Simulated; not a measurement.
An added O started as a split pair with an O atom in corundum Al2O3, 121 atoms, charge −1

All numbers come from an electronic-structure code (PAW, plane waves, no spin–orbit coupling) at the single k point (¼, ¼, ¼) without its symmetry partners. The atoms were relaxed with PBEsol in a fixed cell; other functionals are single points on those atoms unless said otherwise. The valence top and gap of the host come from its small cell on a dense mesh, with the band extrema sought between the mesh points, lined up by the mean potential, PBEsol gap 6.03 eV, HSE06 gap 7.99 eV. The charge correction uses an assumed dielectric constant of 10.

Cell: a = 9.548 Å, b = 9.548 Å, c = 13.014 Å, α = 90.00°, β = 90.00°, γ = 120.00°.

Nearest atoms after relaxation, from the placed atom (for vacancies from the middle of the vacant sites): Al at 1.83 Å, Al at 1.88 Å, Al at 1.89 Å, Al at 1.99 Å, O at 2.16 Å, O at 2.43 Å, O at 2.48 Å, O at 2.52 Å.

Chemical potentials μ are those of reference phases of the elements at zero temperature by the same functional (the usual solids, diamond for C, grey Sn, and the molecules H2, N2, O2, F2, Cl2, Br2 and S8).

```csv
functional,E(defect) − E(host) − Σ nμ + q·E_VBM (eV),monopole (eV),alignment (eV),formation energy at E_F = VBM (eV),moment (μB),"wall time, shared host"
PBEsol,6.88,0.19,-0.08,6.99,1.0,18 s on NVIDIA GB200 (relaxation)
```

Question: Estimate the formation energy and moment that HSE06 gives on these atoms.

Answer: 8.66 eV at E_F = VBM (8.55 eV before the monopole term 0.19 eV and the alignment -0.08 eV), moment 1.0 μB.

HSE06 one-electron levels near the gap (the ten most localised at most), from the host's valence top, not corrected for the charge's images:

| level (eV) | spin | filling | atoms sharing it | element of the atom with most weight |
| --- | --- | --- | --- | --- |
| -0.20 | down | 1.00 | 53.5 | spread |
| -0.13 | up | 1.00 | 54.8 | spread |
| -0.11 | down | 1.00 | 51.0 | spread |
| 0.21 | down | 1.00 | 9.2 | O |
| 0.56 | up | 1.00 | 7.8 | O |
| 0.59 | up | 1.00 | 7.4 | O |
| 0.78 | down | 1.00 | 7.0 | O |
| 0.81 | down | 1.00 | 6.8 | O |
| 1.78 | up | 1.00 | 3.5 | O |
| 5.53 | down | 0.00 | 3.0 | O |

All elements are taken at their own reference at once; growth conditions shift these energies, within the limits that competing phases set.

One k point and a cell of this size can leave errors of several tenths of an eV in such numbers.
